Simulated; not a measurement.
## Screened interactions on the Tb 4f shell in TbO₂ (constrained RPA)

```
Tb O
1.0
     0.00000    2.61000    2.61000
     2.61000    0.00000    2.61000
     2.61000    2.61000    0.00000
Tb O
1 2
Direct
  0.00000 0.00000 0.00000
  0.25000 0.25000 0.25000
  0.75000 0.75000 0.75000
```

Static constrained RPA on plane waves and PAW, scalar-relativistic, on a state without spin or U. Transitions among the bands of the window are left out of the screening, since a model of those bands treats them itself; v1 is the nominal top filled band and c1 the next. U, U′ and J are Kanamori averages: repulsion in one orbital, between two orbitals, and their exchange.

Question: What interactions result on the Tb 4f shell?

Answer: 
```
functional  cutoff (eV)    model     window  screening to  empty bands  k and q mesh  U (eV)  U′ (eV)  J (eV)  bare U (eV)  bare J (eV)
       PBE          420  f and p  v10 to c3        150 eV          118         4×4×4   12.24    10.70    0.72        31.67         0.87
       LDA          420  f and p  v10 to c3        150 eV          118         4×4×4   12.06    10.52    0.72        31.66         0.86
```

Screening cuts U from 31.7 to 12.2 eV, but J only from 0.87 to 0.72 eV (PBE, f and p model): exchange comes from the aspherical part of the shell's charge, which the surroundings hardly screen. Going from PBE to LDA changes U by -0.18 eV in the f and p model. Of 4 runs of this kind 2 are left out: 2 are in doubt (orbitals that fit the window loosely, a window with nothing to leave out or a known fault).

Caveats: coarse k-point mesh; it rests on a state without spin or U, which isn't the ground state of the open shell; no bound on the sum over bands.

Wall times with 3 atoms in the input: LDA single point, 14 s; PBE single point, 15 s. They ran on 4 threads of Arm Neoverse V1. Launch command: `dft run input.yaml --threads 4 --pin off --max-ram 6144MiB --backend cpu --events-out ev --progress --plain --runs-dir out`. Each time covers all that its run computed. The hosts were shared, so the times are rough. The program was a development build.
